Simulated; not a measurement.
## Band transport in Ni3O2

These are results of DFT PBE, scalar-relativistic, plane waves, PAW, not measurements. Plane waves to 420 eV; Γ-centred k mesh 12×12×12; Fermi-Dirac smearing of 0.15 eV. No spin polarisation.

Equilibrium structure at this level:
```
Ni O
1.0
     2.91153    1.68097    1.97374
    -2.91153    1.68097    1.97374
     0.00000   -3.36194    1.97374
Ni O
3 2
Direct
  0.50000 0.00000 0.00000
  0.00000 0.50000 0.00000
  0.00000 0.00000 0.50000
  0.26965 0.26965 0.26965
  0.73035 0.73035 0.73035
```

The cell was built by swapping an element in a database structure (itself possibly hypothetical) and relaxing; it need not be the stable form of this composition. In a metal these results depend on the k mesh and the smearing. Spin polarisation was left out, and a magnetic state may lie lower. A semilocal functional can close a gap that the real compound has.

Constant relaxation time and rigid bands. The levels are interpolated over the whole zone and filled by a Fermi function at the stated temperature, with the chemical potential set by the electron count. Seebeck coefficients of a few μV/K are small differences and uncertain even in sign.

**Question.** Give the Drude plasma energies, the density of states at the chemical potential and σ/τ at 300 K.

**Answer.**
| Quantity | Value |
| --- | --- |
| Plasma energy xx, yy, zz | 2.86, 2.86, 2.45 eV |
| Density of states (thermally broadened) | 4.13 states/eV/cell |
| Conductivity over τ, xx, yy, zz | 1.7, 1.7, 1.2 ×10²⁰ (Ω·m·s)⁻¹ |

**Question.** And the Seebeck coefficient (μV/K)?

**Answer.**
```tsv
T (K)	Sxx	Syy	Szz
300	-19.4	-19.4	-14.7
600	-13.9	-13.9	-17.3
900	-8.4	-8.4	-20.3
```

Cost: 1 run of about 13 core-minutes, on Intel Xeon Platinum 8259CL (Skylake/Cascade Lake) (shared hosts).